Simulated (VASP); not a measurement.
Crystal: TaF3.

```
Ta F
1.0
     3.87153   -0.03255    0.00635
    -0.03255    3.85069    0.00110
     0.00635    0.00110    3.96762
Ta F
1 3
Direct
  0.98899 0.01029 0.00029
  0.50012 0.00502 0.01124
  0.99801 0.50970 0.95793
  0.01718 0.00815 0.50155
```

The cell was built by a generator and needn't be a form met in nature.

| Quantity | Value |
| --- | --- |
| Program | VASP 6.6.1 |
| Task | relaxation of cell and atoms |
| Functional | PBE |
| Potentials or basis | VASP PAW PBE potentials, release 64 (Ta_pv, F) |
| Cutoff | 600 eV |
| k mesh | 5 × 5 × 5, shifted |
| Occupations | fermi-dirac, width 0.0857 eV |
| Spin | no spin polarisation |

At the start: pressure 27.1 GPa; volume 14.79 Å³/atom.

**Question.** How do energy, volume and symmetry change on relaxing?

**Answer.** Over 18 steps the energy falls by 237.0 meV/atom and the volume is 17.60 Å³/atom (+19.1 %); space group Cmmm (No. 65, to 0.05 Å).

Step by step:
```tsv
step	energy change (eV)	largest force (eV/Å)	pressure (GPa)	volume (Å³)
1	0.0000	2.0043	27.07	59.14
2	-0.2634	0.9126	-11.31	83.14
3	-0.8625	1.0563	0.45	70.24
4	-0.8629	1.0437	0.80	70.00
5	-0.8928	0.5856	-1.55	71.47
6	-0.8978	0.4311	-1.02	71.05
7	-0.9149	0.3471	0.07	70.34
8	-0.9219	0.4021	1.49	69.48
9	-0.9325	0.2085	1.13	69.69
10	-0.9397	0.1996	0.57	70.05
11	-0.9424	0.1304	0.04	70.41
12	-0.9429	0.1470	-0.35	70.66
13	-0.9443	0.1266	-0.22	70.58
14	-0.9464	0.0696	0.11	70.35
15	-0.9465	0.0770	0.20	70.29
16	-0.9474	0.0534	-0.01	70.40
17	-0.9474	0.0618	-0.02	70.41
18	-0.9478	0.0205	-0.06	70.42
```

Final structure:
```
CELL_PARAMETERS angstrom
4.12793 -0.09074 0.00068
-0.09043 4.13194 0.00219
0.00079 0.00211 4.13049
ATOMIC_POSITIONS crystal
Ta 0.00062 0.00845 0.99297
F 0.50046 0.00801 0.99218
F 0.00180 0.50850 0.99278
F 0.00141 0.00820 0.49308
```

Caveat: the volume moved by over 15 % at a fixed basis, so the end points are rough.

Run time: the PBE cell relaxation behind this (4 atoms in its input) took 12 min of wall time on one MPI rank of Intel Xeon Platinum 8488C (Sapphire Rapids). The command was `mpirun -np 1 vasp_std > vasp.out`. The host was shared with other jobs.
